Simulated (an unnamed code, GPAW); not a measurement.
## A script for K₃As (GLLB-SC)

These are simulated results from GPAW 26.7.0, not measurements. The cell was built from a prototype and was relaxed with r2SCAN in plane waves (unnamed code). Not every such cell is a known phase. All runs are without spin polarisation.

The symmetry is Fm-3m (No. 225, cubic); a = 8.054 Å in the conventional setting, 32.66 Å³ an atom. K is surrounded by 4 K at 3.49 Å and 4 As at 3.49 Å; K is surrounded by 8 K at 3.49 Å and 6 As at 4.03 Å; As is surrounded by 14 K at 3.49–4.03 Å.

GLLB-SC is a model potential. Its fundamental gap is the Kohn-Sham gap plus a derivative discontinuity, which the script evaluates at the band edges among the listed k points. Its total energy isn't variational and serves nothing here.

The script, run.py:

```python
import json
from ase import Atoms
from gpaw import GPAW, PW, FermiDirac

atoms = Atoms(['K', 'K', 'K', 'As'],
              cell=[[0.0, 4.02714886, 4.02714886], [4.02714886, 0.0, 4.02714886], [4.02714886, 4.02714886, 0.0]],
              scaled_positions=[[0.25, 0.25, 0.25], [0.75, 0.75, 0.75], [0.5, 0.5, 0.5], [0.0, 0.0, 0.0]],
              pbc=True)
calc = GPAW(mode=PW(400), xc='GLLBSC', kpts={'size': (4, 4, 4), 'gamma': True},
            occupations=FermiDirac(0.02), maxiter=100, legacy_gpaw=True, txt='gpaw.txt')
atoms.calc = calc
res = {'energy': atoms.get_potential_energy(force_consistent=True)}
res['electrons'] = calc.get_number_of_electrons()
res['k'] = calc.get_ibz_k_points().tolist()
res['levels'] = [calc.get_eigenvalues(kpt=i).tolist() for i in range(len(res['k']))]
points = [[0.0, 0.0, 0.0], [0.5, 0.0, 0.5], [0.625, 0.25, 0.625], [0.375, 0.375, 0.75], [0.5, 0.5, 0.5], [0.5, 0.25, 0.75], [0.0, 0.5, 0.5]]
bands = calc.fixed_density(kpts=points, symmetry='off', nbands=round(res['electrons']) // 2 + 6, convergence={'bands': -2}, txt='bands.txt')
res['points'] = [bands.get_eigenvalues(kpt=i).tolist() for i in range(len(points))]
homo, lumo = bands.get_homo_lumo()
potential = calc.hamiltonian.xc.response.calculate_discontinuity_potential(homo, lumo)
res['discontinuity'] = bands.hamiltonian.xc.response.calculate_discontinuity(potential)
json.dump(res, open('results.json', 'w'))
print('free energy (eV):', round(res['energy'], 5))
```

Command: `python run.py`.

The log gpaw.txt, trimmed of paths, versions and times, then the last line on the terminal. An iter line gives the energy in eV and the logarithms of the changes of orbitals (plane waves alone) and density (c: converged):

```
___ ___ ___ _ _ _
 |   |   |_  | | | |

 | | | | | . | | | |

 |__ |  _|___|_____|  26.7.0
 |___|_|

Input parameters:
  kpts: {gamma: True,
         size: (4, 4, 4)}
  maxiter: 100
  mode: {ecut: 400.0,
         name: pw}
  occupations: {fixmagmom: False,
                name: fermi-dirac,
                width: 0.02}
  xc: GLLBSC

System changes: positions, numbers, cell, pbc, initial_charges, initial_magmoms

Initialize ...

species:
  K:
    name:    Potassium
    Z:       19.0
    valence: 9
    core:    10
    charge:  0.0  # [|e|]
    compensation charges:
      type: gauss
      rc: 0.35  # [Å]
      lmax: 2
    cutoffs:
      filter: 1.91  # [Å]
      core: 1.27  # [Å]
    projectors
    | kind |    occ | energy [eV] | rcut [Å] |

    |------|--------|-------------|----------|

    |   3s |  2.000 |     -35.517 |    1.122 |

    |   4s |  1.000 |      -3.176 |    1.122 |

    |   3p |  6.000 |     -18.819 |    1.106 |

    |    p |        |       8.392 |    1.106 |

    |    d |        |       0.000 |    0.937 |

    Using partial waves for K as LCAO basis

  As:
    name:    Arsenic
    Z:       33.0
    valence: 5
    core:    28
    charge:  0.0  # [|e|]
    compensation charges:
      type: gauss
      rc: 0.33  # [Å]
      lmax: 2
    cutoffs:
      filter: 1.87  # [Å]
      core: 2.96  # [Å]
    projectors
    | kind |    occ | energy [eV] | rcut [Å] |

    |------|--------|-------------|----------|

    |   4s |  2.000 |     -16.478 |    1.058 |

    |   4p |  3.000 |      -7.456 |    1.058 |

    |    s |        |      10.734 |    1.058 |

    |    p |        |      19.755 |    1.058 |

    |    d |        |       0.000 |    1.058 |

    Using partial waves for As as LCAO basis

Reference energy: -110538.381822  # eV

Spin-paired calculation

Convergence criteria:
 Maximum [total energy] change in last 3 cyles: 0.0005 eV / valence electron
 Maximum integral of absolute [dens]ity change: 0.0001 electrons / valence electron
 Maximum integral of absolute [eigenst]ate change: 4e-08 eV^2 / valence electron
 Maximum number of scf [iter]ations: 100
 (Square brackets indicate name in SCF output, whereas a 'c' in
 the SCF output indicates the quantity has converged.)

Symmetries present (total): 48

  ( 1  0  0)  ( 1  0  0)  ( 1  0  0)  ( 1  0  0)  ( 1  0 -1)  ( 1  0 -1)
  ( 1  0 -1)  ( 1 -1  0)  ( 0  1  0)  ( 0  0  1)  ( 1  0  0)  ( 1 -1  0)
  ( 1 -1  0)  ( 1  0 -1)  ( 0  0  1)  ( 0  1  0)  ( 1 -1  0)  ( 1  0  0)

  ( 1  0 -1)  ( 1  0 -1)  ( 1 -1  0)  ( 1 -1  0)  ( 1 -1  0)  ( 1 -1  0)
  ( 0  1 -1)  ( 0  0 -1)  ( 1  0  0)  ( 1  0 -1)  ( 0 -1  1)  ( 0 -1  0)
  ( 0  0 -1)  ( 0  1 -1)  ( 1  0 -1)  ( 1  0  0)  ( 0 -1  0)  ( 0 -1  1)

  ( 0  1  0)  ( 0  1  0)  ( 0  1  0)  ( 0  1  0)  ( 0  1 -1)  ( 0  1 -1)
  ( 1  0  0)  ( 0  1 -1)  ( 0  0  1)  (-1  1  0)  ( 1  0 -1)  ( 0  1  0)
  ( 0  0  1)  (-1  1  0)  ( 1  0  0)  ( 0  1 -1)  ( 0  0 -1)  (-1  1  0)

  ( 0  1 -1)  ( 0  1 -1)  ( 0  0  1)  ( 0  0  1)  ( 0  0  1)  ( 0  0  1)
  ( 0  0 -1)  (-1  1  0)  ( 1  0  0)  ( 0  1  0)  ( 0 -1  1)  (-1  0  1)
  ( 1  0 -1)  ( 0  1  0)  ( 0  1  0)  ( 1  0  0)  (-1  0  1)  ( 0 -1  1)

  ( 0  0 -1)  ( 0  0 -1)  ( 0  0 -1)  ( 0  0 -1)  ( 0 -1  1)  ( 0 -1  1)
[... 3 lines left out ...]
  ( 0 -1  1)  ( 0 -1  1)  ( 0 -1  0)  ( 0 -1  0)  ( 0 -1  0)  ( 0 -1  0)
  ( 0 -1  0)  (-1  0  1)  ( 1 -1  0)  ( 0  0 -1)  ( 0 -1  1)  (-1  0  0)
  ( 1 -1  0)  ( 0  0  1)  ( 0 -1  1)  (-1  0  0)  ( 1 -1  0)  ( 0  0 -1)

  (-1  1  0)  (-1  1  0)  (-1  1  0)  (-1  1  0)  (-1  0  1)  (-1  0  1)
  ( 0  1  0)  ( 0  1 -1)  (-1  0  1)  (-1  0  0)  ( 0  0  1)  ( 0 -1  1)
  ( 0  1 -1)  ( 0  1  0)  (-1  0  0)  (-1  0  1)  ( 0 -1  1)  ( 0  0  1)

  (-1  0  1)  (-1  0  1)  (-1  0  0)  (-1  0  0)  (-1  0  0)  (-1  0  0)
  (-1  1  0)  (-1  0  0)  ( 0  0 -1)  ( 0 -1  0)  (-1  1  0)  (-1  0  1)
  (-1  0  0)  (-1  1  0)  ( 0 -1  0)  ( 0  0 -1)  (-1  0  1)  (-1  1  0)

64 k-points: 4 x 4 x 4 Monkhorst-Pack grid + [1/8,1/8,1/8]
8 k-points in the irreducible part of the Brillouin zone
       k-points in crystal coordinates                weights
   0:     0.00000000    0.00000000    0.00000000          1/64
   1:     0.25000000    0.25000000    0.00000000          6/64
   2:     0.25000000    0.25000000    0.25000000          8/64
   3:     0.50000000    0.25000000   -0.25000000          6/64
   4:     0.50000000    0.25000000    0.25000000         12/64
   5:     0.50000000    0.50000000    0.00000000          3/64
   6:     0.50000000    0.50000000    0.25000000         24/64
   7:     0.50000000    0.50000000    0.50000000          4/64

Wave functions: Plane wave expansion
  Cutoff energy: 400.000 eV
  Number of coefficients (min, max): 2346, 2421
  Pulay-stress correction: 0.000000 eV/Ang^3 (de/decut=0.000000)
  Using FFTW library
  ScaLapack parameters: grid=1x1, blocksize=None
  Wavefunction extrapolation:
    Improved wavefunction reuse through dual PAW basis

Occupation numbers: Fermi-Dirac:
  width: 0.0200  # eV

Eigensolver
   Davidson(niter=2)

Densities:
  Coarse grid: 27*27*27 grid
  Fine grid: 54*54*54 grid
  Total Charge: 0.000000

Density mixing:
  Method: separate
  Backend: msr1
  Linear mixing parameter: 0.05
  old densities: 10
  Width of damping distribution: 1.1
  Damping of long wavelength oscillations: 20

Hamiltonian:
  XC and Coulomb potentials evaluated on a 54*54*54 grid
  Using the GLLBSC Exchange-Correlation functional
  External potential:
    NoExternalPotential

XC parameters: GLLBSC functional being used consists of
  -----------------------------------------------------------------------
  | Weight | Module     | Description                                   |

  -----------------------------------------------------------------------
  |  1.000 | SCREENING  | GGA_X_PBE_SOL with 2 nearest neighbor stencil |

  |  1.000 | RESPONSE   | eps=0.0500 eV                                 |

  |  1.000 | XC         | GGA_C_PBE_SOL with 2 nearest neighbor stencil |

  -----------------------------------------------------------------------

Total number of cores used: 1

Number of atoms: 4
Number of atomic orbitals: 19
Number of bands in calculation: 19
Number of valence electrons: 32
Bands to converge: occupied

... initialized

Initializing position-dependent things.

Density initialized from atomic densities
Creating initial wave functions:
  19 bands from LCAO basis set
Positions:
   0 K      2.013574    2.013574    2.013574    ( 0.0000,  0.0000,  0.0000)
   1 K      6.040723    6.040723    6.040723    ( 0.0000,  0.0000,  0.0000)
   2 K      4.027149    4.027149    4.027149    ( 0.0000,  0.0000,  0.0000)
   3 As     0.000000    0.000000    0.000000    ( 0.0000,  0.0000,  0.0000)

Unit cell:
           periodic     x           y           z      points  spacing
  1. axis:    yes    0.000000    4.027149    4.027149    27     0.1722
  2. axis:    yes    4.027149    0.000000    4.027149    27     0.1722
  3. axis:    yes    4.027149    4.027149    0.000000    27     0.1722

  Lengths:   5.695249   5.695249   5.695249
  Angles:   60.000000  60.000000  60.000000

Effective grid spacing dv^(1/3) = 0.1879

iter:   1   -18.082899
iter:   2   -15.605689   -1.29  -1.04
iter:   3   -10.801888   -0.52  -1.04
iter:   4   -11.318913   -1.71  -1.02
iter:   5   -11.022979   -1.06  -1.07
iter:   6   -10.149859   -2.04  -1.55
iter:   7    -9.966255   -2.25  -2.10
iter:   8   -10.097148   -2.74  -2.02
iter:   9   -10.136177   -3.16  -2.37
iter:  10   -10.090673   -4.19  -2.65
iter:  11   -10.089450   -5.55  -3.47
iter:  12   -10.094524c  -5.69  -3.44
iter:  13   -10.093180c  -6.69  -3.79
iter:  14   -10.093616c  -8.03c -4.26c

Converged after 14 iterations.

Energy contributions relative to reference atoms: (reference = -110538.381822)

Kinetic:         +4.954117
Potential:       +2.633161
External:        +0.000000
XC:             -15.642324
Entropy (-ST):   -0.000000
Local:           -2.038570
SIC:             +0.000000
--------------------------
Free energy:    -10.093616
Extrapolated:   -10.093616

GLLBSC response reference energy: 1.98414 eV (from HOMO)

Showing only first 2 kpts
 Kpt  Band  Eigenvalues  Occupancy
  0    14      1.96559    2.00000
  0    15      1.96559    2.00000
  0    16      3.76221    0.00000
  0    17      9.12745    0.00000

  1    14      1.97572    2.00000
  1    15      1.97572    2.00000
  1    16      5.00240    0.00000
  1    17      6.05784    0.00000

Fermi level: 3.36484

Gap: 1.778 eV
Transition (v -> c):
  (s=0, k=5, n=15, [0.50, 0.50, 0.00]) -> (s=0, k=0, n=16, [0.00, 0.00, 0.00])
Direct/indirect transitions are different
Direct gap: 1.797 eV
Transition at: (s=0, k=0, n=15, [0.00, 0.00, 0.00])

free energy (eV): -10.09362
```

The gap in the log is over the mesh alone; results.json adds the listed points. GLLB-SC gives a gap of 2.89 eV (1.778 eV Kohn-Sham over the listed points plus 1.112 eV discontinuity). On the same cell, plane-wave PBE (unnamed code, 6×6×6 k points and the special points) gives a gap of 0.67 eV and r2SCAN a gap of 1.19 eV; on shared hosts these took about 3.4 and 8.8 core-seconds on the 4-atom cell. Semilocal gaps usually lie below measured ones.

The runs are scalar-relativistic, without spin-orbit coupling.
